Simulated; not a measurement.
Level of theory: DFT PBE, scalar-relativistic, plane waves, PAW. All cells share a 420 eV cutoff and Γ-centred k meshes spaced at most about 0.3 Å⁻¹ (about 0.25 or finer for metals, 2π included). No spin polarisation.

Temperature and zero-point effects are left out.

Compare these two cells of BeZn3Te, each relaxed at this level.

A.

```yaml
crystal:
  lattice:
    - [3.98995, 0.00000, 0.00000]
    - [-0.22244, 4.56395, 0.00000]
    - [-1.08002, -0.46178, 10.98992]
  atoms:
    - { symbol: Be, position: [0.24355, 0.38031, 0.47015] }
    - { symbol: Be, position: [0.75645, 0.61969, 0.52985] }
    - { symbol: Zn, position: [0.23443, 0.86502, 0.45158] }
    - { symbol: Zn, position: [0.76557, 0.13498, 0.54842] }
    - { symbol: Zn, position: [0.29886, 0.52227, 0.67308] }
    - { symbol: Zn, position: [0.70114, 0.47773, 0.32692] }
    - { symbol: Zn, position: [0.87130, 0.27525, 0.95323] }
    - { symbol: Zn, position: [0.12870, 0.72475, 0.04677] }
    - { symbol: Te, position: [0.33230, 0.03010, 0.81693] }
    - { symbol: Te, position: [0.66770, 0.96990, 0.18307] }
```

B.

```yaml
crystal:
  lattice:
    - [3.95307, 0.00000, 0.00000]
    - [0.00000, 3.95307, 0.00000]
    - [0.00000, 0.00000, 11.70013]
  atoms:
    - { symbol: Be, position: [0.50000, 0.00000, 0.49733] }
    - { symbol: Be, position: [0.00000, 0.50000, 0.50267] }
    - { symbol: Zn, position: [0.00000, 0.00000, 0.37328] }
    - { symbol: Zn, position: [0.50000, 0.50000, 0.62672] }
    - { symbol: Zn, position: [0.00000, 0.00000, 0.62672] }
    - { symbol: Zn, position: [0.50000, 0.50000, 0.37328] }
    - { symbol: Zn, position: [0.50000, 0.50000, 0.00000] }
    - { symbol: Zn, position: [0.00000, 0.00000, 0.00000] }
    - { symbol: Te, position: [0.50000, 0.00000, 0.82012] }
    - { symbol: Te, position: [0.00000, 0.50000, 0.17988] }
```

**Question.** Which is lower in energy, and by how much?

**Answer.** A is lower, by 48 meV/atom. A has space group P-1 (No. 2), 20.0 Å³/atom and no gap on its mesh; B has space group P4/nmm (No. 129), 18.3 Å³/atom and no gap. Counting Be or Zn atoms around Te (for each partner element, those within 1.25 times its shortest distance or 1.15 times the sum of covalent radii, where it is the nearest in units of that sum or under 1.3), A has Te 5 and B has Te 8. The lower one is the more open, so pressure narrows the difference. Even the lower one lies +0.07 eV/atom against the reference forms of the elements (uncorrected), so neither is stable at this level. Origin: A, invented, then shaken at random and relaxed again; B, invented. The lowest form computed isn't among them: it has space group P4/nmm (No. 129), 21.4 Å³/atom and lies 17 meV/atom below the best shown.

These runs have no spin–orbit coupling, which can matter for Te. Cells relaxed within their symmetry can be saddle points. Some types were kept out of the candidates beforehand, so the set may lack a known form.
